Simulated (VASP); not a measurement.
# Na: A learned difference between two levels of theory, by structures for the difference

Na, I-43d (no. 220), 16 atoms in the cell. PBE, delta-learned machine-learned force field; PAW potentials Na (PBE set).

| Structures for the difference | Force error with the learned difference (meV/Å) | Force error of the base level alone (meV/Å) | Time for a frame with the difference (s) | Time for a frame at the target level (s) |
|---|---|---|---|---|
| 8 | 5.2 | 15.5 | 3.0 | 13.2 |
| 30 | 5.0 | 15.5 | 3.6 | 12.2 |

## Input of the first row

INCAR.step1:
```
SYSTEM = Na
ALGO = Normal ; EDIFF = 1E-6
ENCUT = 200 ; GGA = PE
IBRION = 11 ; ISIF = 2
ISMEAR = 1 ; ISYM = 0
KPAR = 4 ; LASPH = .TRUE.
LCHARG = .FALSE. ; LREAL = Auto
LWAVE = .FALSE. ; NELM = 80
NELMIN = 4 ; NSW = 8
PREC = Normal ; SIGMA = 0.25
```

INCAR.step2, as INCAR.step1 but for:
```
- GGA = PE
+ LMIXTAU = .TRUE.
+ METAGGA = R2SCAN
```

INCAR.step3:
```
SYSTEM = Na
LCHARG = .FALSE. ; LWAVE = .FALSE.
ML_CTIFOR = 0.002 ; ML_ICRITERIA = 0
ML_LMLFF = .TRUE. ; ML_MODE = select
```

INCAR.step4:
```
SYSTEM = Na
LCHARG = .FALSE. ; LWAVE = .FALSE.
ML_LMLFF = .TRUE. ; ML_MODE = refit
```

INCAR.step7:
```
SYSTEM = Na
ALGO = Normal ; EDIFF = 1E-6
ENCUT = 200 ; GGA = PE
IBRION = 11 ; ISIF = 2
ISMEAR = 1 ; ISYM = 0
KPAR = 4 ; LASPH = .TRUE.
LCHARG = .FALSE. ; LREAL = Auto
LWAVE = .FALSE. ; ML_LMLFF = .TRUE.
ML_MODE = delta ; ML_OUTPUT_MODE = 1
NELM = 80 ; NELMIN = 4
NSW = 8 ; PREC = Normal
SIGMA = 0.25
```

KPOINTS.step1:
```
k-points
0
Gamma
  3 3 3
```

KPOINTS.step3:
```
k-points
0
Gamma
  1 1 1
```

POSCAR.fr.step1:
```
  0.987310865998    0.039500021995    0.053023197945
  0.495815883364    0.539746793342    0.508525429950
  0.296502188331    0.233592459858    0.293772996572
  0.787013165572    0.763295612571    0.780910975854
  0.215095411787    0.770257458934    0.783468374769
  0.735635267294    0.220904994282    0.287374045226
  0.478437910767    0.012898166070    0.986569155488
  0.971677199232    0.527632211317    0.467572368262
  0.770064852638    0.274181521045    0.731282866419
  0.246233831526    0.758713417381    0.266537274542
  0.732692105516    0.780068146631    0.233913667834
  0.239667650464    0.257617115747    0.717700824166
  0.990280073980    0.021139974793    0.510132745747
  0.496271522308    0.492199174611    0.012847780348
  0.981840427932    0.494266165048    0.017780113870
  0.511084116844    0.984868585329    0.550576278712

  0.029573497137    0.954908501870    0.997797327274
  0.525166744884    0.498303341191    0.480875455039
  0.250588957232    0.242680516332    0.262323863153
  0.740666189730    0.687878537312    0.720075384074
  0.275876896103    0.716186822102    0.729205010917
  0.775099147564    0.220347111053    0.231252404662
  0.541693462697    0.979878670239    0.931227090395
  0.030707603863    0.499947762068    0.447180332661
  0.778366285351    0.221953879261    0.688733444351
  0.283866308208    0.698187955198    0.234204588202
  0.770726322469    0.727287145108    0.178494136599
  0.241390540929    0.218021864279    0.710060508278
  0.999125602701    0.930095675818    0.515609070646
  0.483982363965    0.436620931649    0.979293373272
  0.021430965714    0.450633511071    0.957084104898
  0.584359363408    0.961359135038    0.464274631738

  0.954044018161    0.015044314934    0.070165116455
  0.468803339107    0.481822852785    0.521061148055
  0.277108186348    0.206624746504    0.256333345519
  0.762475893525    0.673927931882    0.742415482119
  0.266427677280    0.745991885382    0.776558528920
  0.709072461403    0.260663278993    0.298417175321
  0.548902730912    0.993524318587    0.980674137212
  0.036028911754    0.487605996001    0.496862505745
  0.765571929320    0.195904093487    0.700177542644
  0.242766205341    0.741118370078    0.236064058726
  0.709038851582    0.690452844384    0.220793156416
  0.247733778932    0.187951432625    0.690528976793
  0.968457892701    0.946997754871    0.481708989646
  0.490620366061    0.408786818623    0.996612189105
  0.015308495165    0.464606555282    0.017591774974
  0.511979009039    0.949308658745    0.523221743078

  0.056680746897    0.912593287405    0.048050564129
  0.545083556114    0.393842919249    0.549450057676
  0.361527702314    0.159128640665    0.243478290392
  0.838897069132    0.641410612816    0.787498114112
  0.283737208626    0.666124490365    0.798556777483
  0.800667831448    0.165360812720    0.262528497525
  0.537175694475    0.911797809774    0.011708969196
  0.093612479837    0.361962785935    0.530654863065
  0.782353809026    0.156392557739    0.791805526241
  0.332151609357    0.702052983736    0.253088385431
  0.830531435737    0.651392433336    0.282872460428
  0.335719558443    0.156322448809    0.803586501191
  0.039990844055    0.935338986604    0.498472835818
  0.568916175430    0.431686516025    0.004331433133
  0.032759487088    0.398774642474    0.993786830486
  0.544839252895    0.913382294519    0.558448626321

  0.114266425126    0.972296023805    0.987065390422
  0.617130558011    0.412414882657    0.563434211424
  0.389212106560    0.140296276343    0.249620169180
  0.928352892406    0.653758606112    0.822077463487
  0.382946760165    0.634548516991    0.808606643490
  0.851286774235    0.183041708623    0.280888567497
  0.660325871543    0.908806290327    0.045730625642
  0.105932991055    0.399183079008    0.496012961783
  0.858743225609    0.172946452121    0.717616508926
  0.337398619060    0.687587162727    0.246742802887
  0.873881629899    0.659708018320    0.268244860658
  0.413356653895    0.143450895723    0.810122184755
  0.111899152072    0.865558562109    0.510869068347
  0.635749547758    0.390181161920    0.015986028635
  0.140784426186    0.354214359011    0.072312310876
  0.604941666914    0.921676961997    0.521998865055

  0.196160207667    0.914367863611    0.048906864243
  0.651778870391    0.377643248943    0.522613674947
  0.334715211182    0.179859085460    0.265343258037
  0.890608901700    0.696535429333    0.795606951067
  0.413778955822    0.650345843699    0.784064020606
  0.899531910712    0.176074012453    0.244999039353
  0.630586523501    0.960463915904    0.018202804790
  0.131119888264    0.407469893461    0.535206203134
  0.938194025098    0.117750292708    0.818008159089
  0.361645564430    0.611013154651    0.262828784202
  0.848743587901    0.631498076464    0.215746746088
  0.405809441830    0.197579123394    0.759162210814
  0.085044576730    0.907814870185    0.503858019589
  0.599563035660    0.346339844879    0.010367112169
  0.118098175338    0.411429532356    0.013166125437
  0.634686718921    0.912162377053    0.465967049955

  0.097234571090    0.893458790804    0.085907762451
  0.604123443577    0.415589183998    0.544712826227
  0.441886742894    0.146297157506    0.293502671740
  0.869275391741    0.672928173207    0.805573604796
  0.341724409536    0.664723970572    0.807478056562
  0.857685981936    0.136023620405    0.266394103567
  0.611116626479    0.911553928024    0.031827551413
  0.105412532781    0.398248666335    0.526417733573
  0.875145616493    0.124407429939    0.703710580140
  0.370701410495    0.576221502303    0.271707637500
  0.883440380312    0.620420433662    0.223911256698
  0.383391502301    0.071461846885    0.741802644850
  0.096423127053    0.793181784514    0.459525435411
  0.659811324731    0.356599958093    0.987310293213
  0.100089044375    0.340402784356    0.998426167703
  0.642013754816    0.832872146901    0.509687275486
```

POSCAR.fr.step2:
```
  0.987310865998    0.039500021995    0.053023197945
  0.495815883364    0.539746793342    0.508525429950
  0.296502188331    0.233592459858    0.293772996572
  0.787013165572    0.763295612571    0.780910975854
  0.215095411787    0.770257458934    0.783468374769
  0.735635267294    0.220904994282    0.287374045226
  0.478437910767    0.012898166070    0.986569155488
  0.971677199232    0.527632211317    0.467572368262
  0.770064852638    0.274181521045    0.731282866419
  0.246233831526    0.758713417381    0.266537274542
  0.732692105516    0.780068146631    0.233913667834
  0.239667650464    0.257617115747    0.717700824166
  0.990280073980    0.021139974793    0.510132745747
  0.496271522308    0.492199174611    0.012847780348
  0.981840427932    0.494266165048    0.017780113870
  0.511084116844    0.984868585329    0.550576278712

  0.029573497137    0.954908501870    0.997797327274
  0.525166744884    0.498303341191    0.480875455039
  0.250588957232    0.242680516332    0.262323863153
  0.740666189730    0.687878537312    0.720075384074
  0.275876896103    0.716186822102    0.729205010917
  0.775099147564    0.220347111053    0.231252404662
  0.541693462697    0.979878670239    0.931227090395
  0.030707603863    0.499947762068    0.447180332661
  0.778366285351    0.221953879261    0.688733444351
  0.283866308208    0.698187955198    0.234204588202
  0.770726322469    0.727287145108    0.178494136599
  0.241390540929    0.218021864279    0.710060508278
  0.999125602701    0.930095675818    0.515609070646
  0.483982363965    0.436620931649    0.979293373272
  0.021430965714    0.450633511071    0.957084104898
  0.584359363408    0.961359135038    0.464274631738

  0.954044018161    0.015044314934    0.070165116455
  0.468803339107    0.481822852785    0.521061148055
  0.277108186348    0.206624746504    0.256333345519
  0.762475893525    0.673927931882    0.742415482119
  0.266427677280    0.745991885382    0.776558528920
  0.709072461403    0.260663278993    0.298417175321
  0.548902730912    0.993524318587    0.980674137212
  0.036028911754    0.487605996001    0.496862505745
  0.765571929320    0.195904093487    0.700177542644
  0.242766205341    0.741118370078    0.236064058726
  0.709038851582    0.690452844384    0.220793156416
  0.247733778932    0.187951432625    0.690528976793
  0.968457892701    0.946997754871    0.481708989646
  0.490620366061    0.408786818623    0.996612189105
  0.015308495165    0.464606555282    0.017591774974
  0.511979009039    0.949308658745    0.523221743078

  0.056680746897    0.912593287405    0.048050564129
  0.545083556114    0.393842919249    0.549450057676
  0.361527702314    0.159128640665    0.243478290392
  0.838897069132    0.641410612816    0.787498114112
  0.283737208626    0.666124490365    0.798556777483
  0.800667831448    0.165360812720    0.262528497525
  0.537175694475    0.911797809774    0.011708969196
  0.093612479837    0.361962785935    0.530654863065
  0.782353809026    0.156392557739    0.791805526241
  0.332151609357    0.702052983736    0.253088385431
  0.830531435737    0.651392433336    0.282872460428
  0.335719558443    0.156322448809    0.803586501191
  0.039990844055    0.935338986604    0.498472835818
  0.568916175430    0.431686516025    0.004331433133
  0.032759487088    0.398774642474    0.993786830486
  0.544839252895    0.913382294519    0.558448626321

  0.114266425126    0.972296023805    0.987065390422
  0.617130558011    0.412414882657    0.563434211424
  0.389212106560    0.140296276343    0.249620169180
  0.928352892406    0.653758606112    0.822077463487
  0.382946760165    0.634548516991    0.808606643490
  0.851286774235    0.183041708623    0.280888567497
  0.660325871543    0.908806290327    0.045730625642
  0.105932991055    0.399183079008    0.496012961783
  0.858743225609    0.172946452121    0.717616508926
  0.337398619060    0.687587162727    0.246742802887
  0.873881629899    0.659708018320    0.268244860658
  0.413356653895    0.143450895723    0.810122184755
  0.111899152072    0.865558562109    0.510869068347
  0.635749547758    0.390181161920    0.015986028635
  0.140784426186    0.354214359011    0.072312310876
  0.604941666914    0.921676961997    0.521998865055

  0.196160207667    0.914367863611    0.048906864243
  0.651778870391    0.377643248943    0.522613674947
  0.334715211182    0.179859085460    0.265343258037
  0.890608901700    0.696535429333    0.795606951067
  0.413778955822    0.650345843699    0.784064020606
  0.899531910712    0.176074012453    0.244999039353
  0.630586523501    0.960463915904    0.018202804790
  0.131119888264    0.407469893461    0.535206203134
  0.938194025098    0.117750292708    0.818008159089
  0.361645564430    0.611013154651    0.262828784202
  0.848743587901    0.631498076464    0.215746746088
  0.405809441830    0.197579123394    0.759162210814
  0.085044576730    0.907814870185    0.503858019589
  0.599563035660    0.346339844879    0.010367112169
  0.118098175338    0.411429532356    0.013166125437
  0.634686718921    0.912162377053    0.465967049955

  0.097234571090    0.893458790804    0.085907762451
  0.604123443577    0.415589183998    0.544712826227
  0.441886742894    0.146297157506    0.293502671740
  0.869275391741    0.672928173207    0.805573604796
  0.341724409536    0.664723970572    0.807478056562
  0.857685981936    0.136023620405    0.266394103567
  0.611116626479    0.911553928024    0.031827551413
  0.105412532781    0.398248666335    0.526417733573
  0.875145616493    0.124407429939    0.703710580140
  0.370701410495    0.576221502303    0.271707637500
  0.883440380312    0.620420433662    0.223911256698
  0.383391502301    0.071461846885    0.741802644850
  0.096423127053    0.793181784514    0.459525435411
  0.659811324731    0.356599958093    0.987310293213
  0.100089044375    0.340402784356    0.998426167703
  0.642013754816    0.832872146901    0.509687275486
```

6 further input files aren't shown.

Commands (each step's output is kept before the next begins):
```
cat potpaw_PBE.64/Na/POTCAR > POTCAR
# POSCAR.fr: 7 further structures after the one in POSCAR, taken evenly from ML_AB
cp INCAR.step1 INCAR
cp KPOINTS.step1 KPOINTS
cp POSCAR.step1 POSCAR
mpirun -np 4 vasp_std < POSCAR.fr > vasp.out
# POSCAR.fr: 7 further structures after the one in POSCAR, taken evenly from ML_AB
cp INCAR.step2 INCAR
mpirun -np 4 vasp_std < POSCAR.fr > vasp.out
# ML_AB written from the two interactive runs: energies, forces and stresses of the target level less those of the base level
cp INCAR.step3 INCAR
cp KPOINTS.step3 KPOINTS
cp POSCAR.step3 POSCAR
mpirun -np 4 vasp_gam > vasp.out
cp ML_ABN ML_AB
cp INCAR.step4 INCAR
mpirun -np 4 vasp_gam > vasp.out
# POSCAR.test: 7 further structures after the one in POSCAR, taken evenly from XDATCAR of a force-field run
cp INCAR.step1 INCAR
cp KPOINTS.step1 KPOINTS
cp POSCAR.step5 POSCAR
mpirun -np 4 vasp_std < POSCAR.test > vasp.out
# POSCAR.test: 7 further structures after the one in POSCAR, taken evenly from XDATCAR of a force-field run
cp INCAR.step2 INCAR
mpirun -np 4 vasp_std < POSCAR.test > vasp.out
cp ML_FFN ML_FF
# POSCAR.test: 7 further structures after the one in POSCAR, taken evenly from XDATCAR of a force-field run
cp INCAR.step7 INCAR
mpirun -np 4 vasp_std < POSCAR.test > vasp.out
```

Changes of the last row against the first:
```
(steps 1 and 2)
- NSW = 8
+ NSW = 30
```

VASP 6.6.1 took 291 s on 4 cores (Intel Xeon 6975P-C (Granite Rapids)), a shared host.
